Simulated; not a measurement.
Theory: DFT PBE, scalar-relativistic, plane waves, PAW. Cutoff 420 eV, Γ-centred meshes of about 0.25 Å⁻¹ or finer for metals and 0.3 Å⁻¹ for insulators (2π included), Gaussian smearing. No spin polarisation.

Temperature and zero-point effects are left out.

Compare these two cells of Be₂S₃, each relaxed at this level.

A.

Space group C2 (No. 5). a = 4.720 Å, b = 5.211 Å, c = 6.519 Å, α = 90.00°, β = 92.63°, γ = 90.00°
```tsv
atom	site	symmetry	x	y	z
Be	4c	1	0.7237	0.2261	0.8111
S	4c	1	0.4074	0.0275	0.6439
S	2a	2	0.5000	0.4929	0.0000
```

B.

Space group P-4m2 (No. 115). a = 3.550 Å, b = 3.550 Å, c = 6.646 Å, α = 90.00°, β = 90.00°, γ = 90.00°
```
atom  site  symmetry       x       y       z
  Be    2g      2mm. 0.5000  0.0000  0.8145
   S    2f      2mm. 0.5000  0.5000  0.6541
   S    1a      -4m2  0.0000  0.0000  0.0000
```

**Question.** Which form is favoured at zero pressure, and by what margin per atom?

**Answer.** A is lower, by 34 meV/atom. A has space group C2 (No. 5), 16.0 Å³/atom and a gap of 1.31 eV on its mesh; B has space group P-4m2 (No. 115), 16.7 Å³/atom and a gap of 0.24 eV. A and B both hold S–S pairs. The denser one is the lower, and pressure would at first widen the difference. In A, Be is surrounded by 4 S at 2.08–2.16 Å; S on a site of symmetry 1 is surrounded by 2 Be at 2.08–2.12 Å and 1 S at 2.11 Å; around S on a site of symmetry 2 lie 4 Be at 2.13–2.16 Å. In B, Be has 4 S at 2.07–2.16 Å; S on a site of symmetry 2mm has 1 S at 2.05 Å and 2 Be at 2.07 Å; S on a site of symmetry -4m2 is surrounded by 4 Be at 2.16 Å. Both come from trial cells of a structure search.

Kohn–Sham gaps at this level usually fall short of measured ones. Small gaps are read on the mesh alone, and bands can cross between its points. With atoms moved at random, B (by 33 meV/atom) fell into a lower structure and A came back.

Both cells are best read as Be²⁺ with equal numbers of S²⁻ and S₂²⁻, so the preference for A doesn't come from a different electron count. Nor does it come from shorter bonds: the S–S pair is longer in A, and the Be–S distances barely change. The difference lies in the shape around the paired sulfur. In B, symmetry holds each of these atoms in one plane with its three neighbours, leaving a lone pair of nearly pure p character. In A the atom is pyramidal, so the lone pair can mix with s and σ* states, which probably lowers the energy and helps to open the gap.

The cell metrics and atomic positions suggest that A is a distorted form of B. The 34 meV/atom is then mainly the energy gained by releasing B's symmetry, not a margin between two competing polymorphs. Whether A would survive decomposition into BeS and sulfur is a separate question that this comparison doesn't address.

Wall time of the runs, where recorded: PBE cell relaxation (2 runs, 5 atoms), 33 to 34 s each on one thread; PBE phonon run, 2.1 min on 3 threads. They ran on Intel Xeon Platinum 8488C (Sapphire Rapids). Launch command of the longest: `dft run input.yaml --threads 3 --pin off --max-ram 7680MiB --backend cpu --events-out ev --progress --plain --runs-dir out`. This isn't a like-for-like benchmark. The hosts were shared, and the program was a development build.
